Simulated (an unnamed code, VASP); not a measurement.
# Cross-check of SiGe2 between VASP and the unnamed code, part 2 of 2

Wanted: the spread between two codes on one cell, functional and k mesh. The cell is generated by rule, not measured, and may not be a known phase. The cell is taken from a series of runs on this material, whose earlier steps may have relaxed, scaled, displaced or heated it; both programs get it as it stands.

VASP 6.6.1 and the unnamed code.

So far. Step 2 (unnamed code: single point, r2SCAN): The run ends at a pressure of -1.54 GPa, with forces up to 1.5 eV/Å.

## (3) VASP: single point, r2SCAN (continued)

Level of this step: r2SCAN; plane waves and PAW (Si, Ge_d); invented cell (VASP).

Numbers of over 12 decimals in the logs are rounded to 6 here.

OUTCAR, selected parts (step 3):

```text
ion  position               nearest neighbor table
   1  0.980  0.510  0.490-   8 2.21   6 2.37  10 2.37  12 2.37
   2  0.020  0.990  0.010-   9 2.32  11 2.32   5 2.32   7 2.37
   3  0.520  0.240  0.760-   7 2.21   5 2.37   9 2.37  11 2.37
   4  0.480  0.760  0.240-  10 2.32  12 2.32   6 2.32   8 2.37
   5  0.229  0.152  0.848-   2 2.32   3 2.37
   6  0.271  0.598  0.402-   4 2.32   1 2.37
   7  0.762  0.119  0.881-   3 2.21   2 2.37
   8  0.738  0.631  0.369-   1 2.21   4 2.37
   9  0.229  0.619  0.848-   2 2.32   3 2.37
  10  0.271  0.131  0.402-   4 2.32   1 2.37
  11  0.697  0.152  0.381-   2 2.32   3 2.37
  12  0.803  0.598  0.869-   4 2.32   1 2.37

  LATTYP: Found a face centered cubic cell.
 ALAT       =    10.5760448696

 Subroutine GETGRP returns: Found 12 space group operations
 (whereof  6 operations were pure point group operations)

The static configuration has the point symmetry C_3v.
 The point group associated with its full space group is D_3d.

 Found     65 irreducible k-points:

   k-points           NKPTS =     65   k-points in BZ     NKDIM =     65   number of bands    NBANDS=     79

   dimension x,y,z NGX =    60 NGY =   60 NGZ =   60
   dimension x,y,z NGXF=   120 NGYF=  120 NGZF=  120

   ENCUT  =  550.0 eV  40.42 Ry    6.36 a.u.  14.30 14.30 14.30*2*pi/ulx,y,z

   NELECT =     128.0000    total number of electrons

 k-points in reciprocal lattice and weights: Automatic mesh
   0.00000000  0.00000000  0.00000000       0.002
   0.12500000  0.00000000  0.00000000       0.012
   0.25000000  0.00000000  0.00000000       0.012
   0.37500000  0.00000000  0.00000000       0.012
   0.50000000  0.00000000  0.00000000       0.006
   0.00000000  0.12500000  0.00000000       0.012
  -0.12500000  0.00000000 -0.12500000       0.004
   0.25000000  0.12500000  0.00000000       0.023
   0.25000000  0.00000000  0.12500000       0.012
[...]
-0.37500000 -0.12500000  0.37500000       0.023
  -0.25000000  0.25000000  0.25000000       0.012

 average (electrostatic) potential at core
       1 -89.0120       2 -89.0539       3 -89.0120       4 -89.0539       5 -80.3376
       6 -80.3376       7 -80.3672       8 -80.3672       9 -80.3376      10 -80.3376
      11 -80.3376      12 -80.3376

 E-fermi :   4.1570

 k-point     1 :       0.0000    0.0000    0.0000
  band No.  band energies     occupation
    ...
     57       1.1102      2.00000
     58       1.1102      2.00000
     59       1.9248      2.00000
     60       3.7144      2.00758
     61       3.7144      2.00758
     62       4.2397      0.36231
     63       4.2436      0.33749
     64       4.9442     -0.00000
     65       4.9442     -0.00000
     66       4.9783     -0.00000
    ...

 k-point     2 :       0.1250    0.0000    0.0000
  band No.  band energies     occupation
    ...
     58       1.2911      2.00000
     59       2.1336      2.00000
     60       2.9881      2.00000
     61       3.5701      2.00027
     62       4.1331      1.20085
     63       4.4414     -0.06188
     64       4.5252     -0.02580
     65       4.5814     -0.01057
     66       5.1797     -0.00000
     67       5.4037     -0.00000
    ...

 k-point     3 :       0.2500    0.0000    0.0000
  band No.  band energies     occupation
    ...
     60       2.5729      2.00000
     61       3.1506      2.00000
     62       3.7490      2.01403
     63       3.8922      2.06828
     64       4.2057      0.60130
     65       4.4243     -0.06762
     66       4.8269     -0.00002
     67       5.3660     -0.00000
     68       5.4145     -0.00000
     69       5.7461     -0.00000
    ...

  Total       -2.9119877     -2.9119877     -2.9119877     -0.5012934      0.5012934      0.5012934
  in kB      -15.7757585    -15.7757585    -15.7757585     -2.7157684      2.7157684      2.7157684
  external PRESSURE =     -15.7757585 kB  Pullay stress =       0.0000000 kB

  energy-cutoff  :      550.00
  volume of cell :      295.74
      direct lattice vectors                 reciprocal lattice vectors
     5.288022435  5.288022435  0.000000000     0.000000000  0.189106611  0.000000000
     5.288022435  0.000000000  5.288022435     0.094553305 -0.094553305  0.094553305
     5.288022435  0.000000000 -5.288022435     0.094553305 -0.094553305 -0.094553305

 POSITION                                       TOTAL-FORCE (eV/Angst)
 -----------------------------------------------------------------------------------
     10.46806      5.18004      0.10798         0.270781      0.270781     -0.270781
      5.39600      0.10798      5.18004         0.101862      0.101862     -0.101862
      8.04002      2.75199     -2.75199        -0.270781     -0.270781      0.270781
      7.82405      2.53603      2.75199        -0.101862     -0.101862      0.101862
      6.50126      1.21323     -3.68542        -0.474062     -0.474062      1.359747
      6.71880      1.43078      1.04140         0.474062      0.474062     -1.359747
      9.31710      4.02907     -4.02907         0.684174      0.684174     -0.684174
      9.19098      3.90296      1.38506        -0.684174     -0.684174      0.684174
      8.97344      1.21323     -1.21323        -1.359747     -0.474062      0.474062
      4.24662      1.43078     -1.43078         1.359747      0.474062     -0.474062
      6.50126      3.68542     -1.21323        -0.474062     -1.359747      0.474062
     12.00682      4.24662     -1.43078         0.474062      1.359747     -0.474062
 -----------------------------------------------------------------------------------
    total drift:                               -0.000000      0.000000     -0.000000

  FREE ENERGIE OF THE ION-ELECTRON SYSTEM (eV)
  ---------------------------------------------------
  free  energy   TOTEN  =      -135.5290498115 eV

  energy  without entropy=     -135.5191096199  energy(sigma->0) =     -135.52573641

 total charge
# of ion       s       p       d       tot
------------------------------------------
    1        0.769   0.885   0.000   1.654
    2        0.775   0.872   0.000   1.648
    3        0.769   0.885   0.000   1.654
    4        0.775   0.872   0.000   1.648
    5        1.183   1.088  10.000  12.271
    6        1.183   1.088  10.000  12.271
    7        1.166   1.153   9.992  12.311
    8        1.166   1.153   9.992  12.311
    9        1.183   1.088  10.000  12.271
   10        1.183   1.088  10.000  12.271
   11        1.183   1.088  10.000  12.271
   12        1.183   1.088  10.000  12.271
--------------------------------------------------
tot         12.518  12.346  79.986 104.850

[... 3 further parts left out ...]
```

The run ends at a pressure of -1.58 GPa, with forces up to 1.5 eV/Å.

## (4) Side by side

Known differences besides the potentials themselves: VASP keeps PBE cores, the unnamed code makes them for the functional; the cutoff is 500 eV in the unnamed code and 550 eV in VASP. Total energies have different zeros and are not compared.

Both answers:

```csv
quantity,unnamed code,VASP,difference
pressure (GPa),-1.54,-1.58,+0.04
```

Forces on 7 of the 12 atoms, those with the largest forces and the largest differences (eV/Å; atoms numbered as in POSCAR):

```
atom        unnamed x, y, z           VASP x, y, z
 Ge5  -0.476, -0.476, 1.355  -0.474, -0.474, 1.360
 Ge6   0.476, 0.476, -1.355   0.474, 0.474, -1.360
 Ge8  -0.684, -0.684, 0.684  -0.684, -0.684, 0.684
 Ge9  -1.355, -0.476, 0.476  -1.360, -0.474, 0.474
Ge10   1.355, 0.476, -0.476   1.360, 0.474, -0.474
Ge11  -0.476, -1.355, 0.476  -0.474, -1.360, 0.474
Ge12   0.476, 1.355, -0.476   0.474, 1.360, -0.474
```

The forces differ by 2.7 meV/Å r.m.s., which is 0.4 % of the r.m.s. force of 0.689 eV/Å (both taken over all components).

## (5) Summary of results

```
r.m.s. force difference (single point, r2SCAN) : 0.39 % of the r.m.s. force
```

What this shows: The r.m.s. force difference is 0.39 % of the r.m.s. force (single point, r2SCAN), within the 3 % picked in this series as the mark of a large difference. How closely two codes agree says nothing of how well the functional describes the real material.

What the underlying runs cost (SCF, r2SCAN, SiGe2, 12 atoms, k-mesh 8×8×8), on shared hosts:

| program | cutoff | hardware | wall time |
| --- | --- | --- | --- |
| VASP | 550 eV | 2 MPI ranks of Intel Xeon Platinum 8488C (Sapphire Rapids) | not given |
| unnamed code | 500 eV | 8 threads of Arm Neoverse N1 | 52 s |

[Lines on the potential files, build, host, timing and source positions are cut from VASP's logs without a mark.]

[Logs are printed without paths, hosts, clocks, repeated set-up lines and the standing remarks that a program may print on its own settings, such as how far it seeks lower states.]

[Hosts, paths, dates, database ids (printed as entryN), source tags and the programs' standing remarks are cut or masked in the printed files.]

[VASP runs that did not converge can be left out without a line of their own.]
